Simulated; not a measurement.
**What DFT gives for Mn₃Pt**

```yaml
crystal:
  lattice:
    - [3.74588, 0.00000, 0.00000]
    - [0.00000, 3.74588, 0.00000]
    - [0.00000, 0.00000, 3.74588]
  atoms:
    - { symbol: Pt, position: [0.00000, 0.00000, 0.00000] }
    - { symbol: Mn, position: [0.00000, 0.50000, 0.50000] }
    - { symbol: Mn, position: [0.50000, 0.00000, 0.50000] }
    - { symbol: Mn, position: [0.50000, 0.50000, 0.00000] }
```

Level: r2SCAN, with U_eff = 3.6 eV on Mn d (all-electron-ortho-atomic projectors), no spin polarisation; 500 eV; 9×9×9 Γ-centred mesh; fermi-dirac occupations (width 0.0353 eV); the program, fixed geometry.

**Stress.** The pressure is -6.6 GPa (compression positive), so with the atoms held at these fractions the cell would first shrink.
**At the Fermi level.** It is a metal, with about 4.8 states/eV a cell as the mean within 0.25 eV of the Fermi level, mostly Mn d (87 %).
**Contacts.** Pt–Mn at 2.65 Å: least valence density 0.28 e/Å³ and ELF 0.12 there. Mn–Mn at 2.65 Å: least valence density 0.30 e/Å³ and ELF 0.33 there. These are pseudo-fields; inside the PAW spheres they differ from the all-electron ones.
**Charges.** Bader charges in e: Mn +0.39, Pt -1.17. In the mean Mn gives up most and Pt takes most.

Origin: a known structure type with other elements, at an estimated volume, so it need not be a known compound. Caveats: no spin polarisation, so a magnetic state may lie lower.

The run behind this (4 atoms in its input) took 24 s (wall time) on one thread (processor not recorded). The program was a development build.
